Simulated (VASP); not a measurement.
Input of a VASP 6.6.1 run:

INCAR

```
ALGO = Fast
EDIFF = 1E-4
EDIFFG = -0.08
ENCUT = 520
GGA = PE
IBRION = 2
ISIF = 3
ISMEAR = 0
KPAR = 2
LASPH = T
LCHARG = F
LREAL = F
LWAVE = F
NELM = 60
NSW = 24
PREC = Normal
SIGMA = 0.15
```

File KPOINTS:

```
k-points
0
Gamma
  5 5 5
```

POSCAR

```
ZnSnN2
1.0
    3.4069340000      0.0000000000      0.0000000000
    0.0000000000      1.8198415400      4.8450287900
    0.0000000000     -1.8198415400      4.8450287900
Zn Sn N
1 1 2
Direct
    0.5000000000      0.8588278300      0.8588278300
    0.0000000000      0.1474958500      0.1474958500
    0.0000000000      0.4420661000      0.4420661000
    0.5000000000      0.5516102300      0.5516102300
```

Potentials or basis: VASP PAW PBE potentials, release 64 (Zn, Sn_d, N).

Command:

```console
$ cat potpaw_PBE.64/Zn/POTCAR potpaw_PBE.64/Sn_d/POTCAR potpaw_PBE.64/N/POTCAR > POTCAR
$ mpirun -np 2 vasp_std > vasp.out
```

Problem. What does it give for the space group after relaxing (to 0.05 Å)?

Solution. Amm2 (No. 38).

Problem. Predict the relaxed volume.

Solution. 14.09 Å³/atom.

Final structure:
```cif
data_structure
_symmetry_space_group_name_H-M 'P 1'
_symmetry_Int_Tables_number 1
_cell_length_a 3.5613
_cell_length_b 5.2601
_cell_length_c 5.2601
_cell_angle_alpha 34.878
_cell_angle_beta 90.000
_cell_angle_gamma 90.000
_cell_volume 56.34
loop_
_atom_site_label
_atom_site_type_symbol
_atom_site_fract_x
_atom_site_fract_y
_atom_site_fract_z
_atom_site_occupancy
Zn1 Zn 0.50000 0.88101 0.88101 1
Sn1 Sn 0.00000 0.13301 0.13301 1
N1 N 0.00000 0.44752 0.44752 1
N2 N 0.50000 0.53846 0.53846 1
```

Caveat: the k mesh is coarse (spacing up to 0.37 Å⁻¹), so the values aren't converged.

Timing: the PBE cell relaxation behind this (4 atoms in its input) took 50 s (wall time) on 2 MPI ranks of Intel Xeon 6975P-C (Granite Rapids). The host was shared, so the time is rough.
